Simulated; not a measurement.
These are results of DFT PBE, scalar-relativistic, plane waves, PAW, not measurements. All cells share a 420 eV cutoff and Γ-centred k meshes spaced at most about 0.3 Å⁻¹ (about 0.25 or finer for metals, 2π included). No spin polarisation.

Each guess is relaxed in cell and atoms at zero pressure, on a coarse mesh first where it starts far from rest and then on a converged one. The steps can't lower the symmetry of the start, but it can rise. Energies are static (0 K, no zero-point motion).

Two unrelaxed guesses for ScSb3S:

A.

```xyz
5
Lattice="3.6579 0.0000 0.0000 0.0000 3.6579 0.0000 0.0000 0.0000 10.7151" Properties=species:S:1:pos:R:3 pbc="T T T"
Sc    0.0000    0.0000    5.3575
Sb    1.8289    1.8289    2.8080
Sb    1.8289    1.8289    7.9071
Sb    1.8289    1.8289    5.3575
S     1.8289    1.8289    0.0000
```

B.

```xyz
10
Lattice="6.2596 0.0000 0.0000 0.0000 6.2596 0.0000 0.0000 0.0000 7.7198" Properties=species:S:1:pos:R:3 pbc="T T T"
Sc    3.1298    3.1298    3.8599
Sc    3.1298    3.1298    0.0000
Sb    0.0000    3.1298    3.8599
Sb    3.1298    0.0000    3.8599
Sb    1.7576    1.7576    3.8599
Sb    4.5020    4.5020    3.8599
Sb    4.5020    1.7576    3.8599
Sb    1.7576    4.5020    3.8599
S     3.1298    3.1298    6.1519
S     3.1298    3.1298    1.5679
```

**Question.** Do they relax into the same structure? If not, which is lower?

**Answer.** No. A ends lower, by 21 meV/atom. A: P4/mmm at 28.7 Å³/atom → P4/mmm at 34.0 Å³/atom; B: P4/mmm at 30.2 Å³/atom → P4/mmm at 61.5 Å³/atom. Counting S or Sb atoms around Sc (for each partner element, those within 1.25 times its shortest distance or 1.15 times the sum of covalent radii, where it is the nearest in units of that sum or under 1.3; a plus sign parts groups by distance over the sum of covalent radii; a slash parts the counts of unlike sites), the end of A has Sc 4 and the end of B has Sc 2/2+4+4. The end of B holds Sb–Sb nets (shortest 2.90 Å); in the end of A the shortest Sb–Sb distance is 3.19 Å, near bonding range too. End of A. Conventional cell: a = 3.889 Å, c = 11.248 Å. Sc is surrounded by 4 Sb at 2.75 Å; around Sb on a site of symmetry 4mm lie 1 S at 2.44 Å and 1 Sb at 3.19 Å; around S lie 2 Sb at 2.44 Å; 1 more site not described. End of B. Conventional cell: a = 8.050 Å, c = 9.492 Å. Sc on its first site is surrounded by 2 S at 2.45 Å, 4 Sb at 3.40 Å and 4 Sb at 4.03 Å; Sb on a site of symmetry mmm has 4 Sb at 2.90 Å; around S lie 1 Sc at 2.29 Å and 1 Sc at 2.45 Å; 2 more sites not described.

Ends held by symmetry can be saddle points. Neither end is the lowest form computed: that has space group P6/mmm (No. 191) and lies 0.32 eV/atom below the better end. Even the lowest of the cells shown lies +0.15 eV/atom against the elements. For metals, differences of a few meV/atom aren't resolved. Spin–orbit coupling, which can matter for Sb, is left out. Some structure types and database cells were kept out of the candidates from the start, so a known form may be missing.
